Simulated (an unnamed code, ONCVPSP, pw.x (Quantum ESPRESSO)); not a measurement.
# From atom to crystal: ONCV potential for H

hydrogen, optimised norm-conserving Vanderbilt (ONCV), made with ONCVPSP 4.0.1.1 (patched build) (PBE, scalar-relativistic). Core none, reference 1s1. Waves: 1s: rc 1.30 bohr, ncon 5, nbas 8, qcut 4.9 1/bohr, 1 projector. Local part: polynomial inside 1.15 bohr (lpopt 5, dvloc0 2 Ha). Core correction: none.

Atomic tests: cutoffs needed: 14 Ha and 73 Ha (the cutoffs (Ha) at which the residual kinetic energy of the hardest occupied pseudo-wave falls to 1 and 0.1 mHa per electron); ghost test: no bound ghost flagged; no localised positive-energy state flagged.

Crystal test: bcc H in pw.x 7.5, no spin, 18³ k-points, Fermi–Dirac smearing 0.01 Ry, cutoffs 170/680 Ry. The reference is all-electron LAPW (unnamed code) with the same functional, mesh and smearing; V0 and B0 come from Birch–Murnaghan fits to the pressures at five volumes. Errors are pseudo minus all-electron; Δ is the rms difference of the E(V) curves that follow from these fits, minima aligned, over ±6 % about the mean V0. Mesh and smearing are coarse, so the numbers serve the comparison and aren't converged zero-temperature values; the lattice is a test structure that the element need not adopt.

All-electron: a0 = 1.811 Å (V0 = 2.97 Å³/atom), B0 = 107.8 GPa.

Task: How far does the potential miss the all-electron equation of state?

Result: mean pressure error (GPa): +29.01. The pressure does not cross zero within the volumes sampled, so no fit is given. This is a poor potential for the solid.

```csv
V (Å³/atom),P all-electron (GPa),P pseudo (GPa)
2.881,3.34,36.48
2.957,0.38,31.27
3.033,-2.27,26.57
3.109,-4.64,22.32
3.185,-6.78,18.47
```

Task: At the middle volume, how do free energy and pressure move when the wave cutoff is lowered (ecutrho kept at four times it)?

Result:

```
cutoff (Ry)  shift of F (meV/atom)  shift of P (GPa)
         76                   +7.5             +0.05
        102                   +6.2             +0.45
        136                   +3.4             -0.20
```

Input at the middle volume:

```
&control
  calculation='scf', prefix='x', pseudo_dir='./', outdir='./tmp', tstress=.true., disk_io='none'
/
&system
  ibrav=0, nat=1, ntyp=1, ecutwfc=170, ecutrho=680, nbnd=7,
  occupations='smearing', smearing='fd', degauss=0.01
/
&electrons
  conv_thr=1e-09, mixing_beta=0.4, electron_maxstep=70
/
ATOMIC_SPECIES
H 1.0 H.UPF
CELL_PARAMETERS angstrom
  -0.91187954 0.91187954 0.91187954
  0.91187954 -0.91187954 0.91187954
  0.91187954 0.91187954 -0.91187954
ATOMIC_POSITIONS crystal
H 0.0000 0.0000 0.0000
K_POINTS automatic
18 18 18 0 0 0
```

```bash
pw.x < H.scf.in > H.scf.out
```

Lines of the output:

```
Message from routine setup:
     using ibrav=0 with symmetry is DISCOURAGED, use correct ibrav instead
     lattice parameter (alat)  =       2.9847  a.u.
     unit-cell volume          =      20.4677 (a.u.)^3
     number of electrons       =         1.00
     number of Kohn-Sham states=            7
     kinetic-energy cutoff     =     170.0000  Ry
     charge density cutoff     =     680.0000  Ry
     scf convergence threshold =      1.0E-09
     Exchange-correlation= PBE
     number of k points=   195  Fermi-Dirac smearing, width (Ry)=  0.0100
     iteration #  1     ecut=   170.00 Ry     beta= 0.40
     c_bands:  4 eigenvalues not converged
     total energy              =      -1.05129615 Ry
     estimated scf accuracy    <       0.00002840 Ry
     iteration #  2     ecut=   170.00 Ry     beta= 0.40
     total energy              =      -1.05130209 Ry
     estimated scf accuracy    <       0.00001084 Ry
     iteration #  3     ecut=   170.00 Ry     beta= 0.40
     the Fermi energy is     3.9827 ev
!    total energy              =      -1.05130237 Ry
     estimated scf accuracy    <          1.1E-10 Ry
     smearing contrib. (-TS)   =      -0.00047036 Ry
     The total energy is F=E-TS. E is the sum of the following terms:
     one-electron contribution =       0.64976157 Ry
     hartree contribution      =       0.01910105 Ry
     xc contribution           =      -0.66374407 Ry
     ewald contribution        =      -1.05595055 Ry
     convergence has been achieved in   3 iterations
          total   stress  (Ry/bohr**3)                   (kbar)     P=      265.67
     Message from routine punch:
     Nothing written, as per user request (disk_io='none')
```

The run at the middle volume (195 k-points, 3 iterations) took about 5.2 s on one core of a shared host (Intel(R) Xeon(R) Platinum 8488C, 96 threads, 372 GiB, load 60).
